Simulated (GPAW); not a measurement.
The system is CeS.

```
Ce S
1.0
     3.42737    0.00000    0.00000
     0.00000    3.42737    0.00000
     0.00000    0.00000    3.42737
Ce S
1 1
Cartesian
  0.0000 0.0000 0.0000
  1.7137 1.7137 1.7137
```

The cell comes from a database or a generator and needn't be the stable form of this composition.

Alike in all runs: program GPAW 26.7.0; functional PBE; potentials or basis GPAW PAW data sets (gpaw-data 1.2.1); cutoff 800 eV; basis pw; k mesh 6 × 6 × 6; occupations gaussian, width 0.05 eV; hubbard terms Ce f U = 4 eV.

The same cell was started in several ways:

| start | free energy over the lowest (meV/atom) | net moment (μB) | site or absolute moments (μB) | gap |
| --- | --- | --- | --- | --- |
| collinear spin, ferromagnetic start of up to 3 μB; fixed moment 3 | 1087.9 | 3.00 | Ce +1.43; S +0.25 | - |
| collinear spin, random start of up to 0.47 μB | 0.0 | -1.35 | Ce -0.92; S +0.03 | none (metal or under the smearing width) |
| collinear spin, ferromagnetic start of up to 1 μB | 0.0 | 1.35 | Ce +0.92; S -0.03 | none (metal or under the smearing width) |

Runs with fixed or held moments lie higher by the price of the constraint. A still lower state may exist.

Caveats: one-centre terms of the f shell are cut off; the magnetic or orbital state may not be the lowest; spin-orbit coupling is left out, which moves the levels of the heavy elements; the total moment is fixed, so each spin has its own Fermi level (some runs).

Cost: 3 timed runs behind this (PBE+U single point; inputs of 2 atoms) took 50 to 75 s of wall time each, on one thread of Intel Xeon Platinum 8259CL (Skylake/Cascade Lake). The hosts were shared with other jobs.
